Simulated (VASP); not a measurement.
Wanted: the native input for a VASP 6.6.1 run.

```yaml
Task: single point
Functional: PBE
Dispersion: D3(BJ)
Potentials_or_basis: VASP PAW PBE potentials, release 64 (Ga_d, As, Cl)
Cutoff: 520 eV
k_mesh: 6 × 6 × 1
Occupations: gaussian, width 0.1 eV
Spin: no spin polarisation
Dipole_correction: yes
Further_INCAR_settings: ALGO = Fast; EDIFF = 1e-06; NBANDS = 24
```

The structure of GaAsCl2 lies in POSCAR:

```
GaAsCl2
1.0
    3.9355300000      0.0000000000      0.0000000000
   -1.9677650000      3.4082689574      0.0000000000
    0.0000000000      0.0000000000     32.0000000000
Ga As Cl
1 1 2
Direct
    0.3333333333      0.6666666667      0.5125520833
    0.6666666667      0.3333333333      0.4874479167
    0.3333333333      0.6666666667      0.5825520833
    0.6666666667      0.3333333333      0.4183854167
```

The cell was built by a generator and needn't be a form met in nature.

One way to write it, as run:

INCAR

```
  PREC = Accurate
  ENCUT = 520
  EDIFF = 1E-6
  ISMEAR = 0
  SIGMA = 0.1
  LREAL = F
  LASPH = T
  NELM = 100
  ALGO = Fast
  ISIF = 2
  LWAVE = F
  LCHARG = F
  LDIPOL = T
  IDIPOL = 3
  DIPOL = 0.5 0.5 0.500
  GGA = PE
  IVDW = 12
  NBANDS = 24
```

KPOINTS

```
Automatic mesh
0
Gamma
  6 6 1
```

Potentials or basis: VASP PAW PBE potentials, release 64 (Ga_d, As, Cl).

Command:

```bash
$ cat potpaw_PBE.64/Ga_d/POTCAR potpaw_PBE.64/As/POTCAR potpaw_PBE.64/Cl/POTCAR > POTCAR
$ mpirun -np 1 vasp_std > vasp.out
```

It gave:

* Largest force: 1.194 eV/Å
* Band gap on the k mesh: 1.46 eV, direct
* Dispersion energy per atom: -0.177 eV

It took 95 s on 1 thread of Intel(R) Xeon(R) 6975P-C (Granite Rapids) (shared host), peak memory 0.55 GiB.
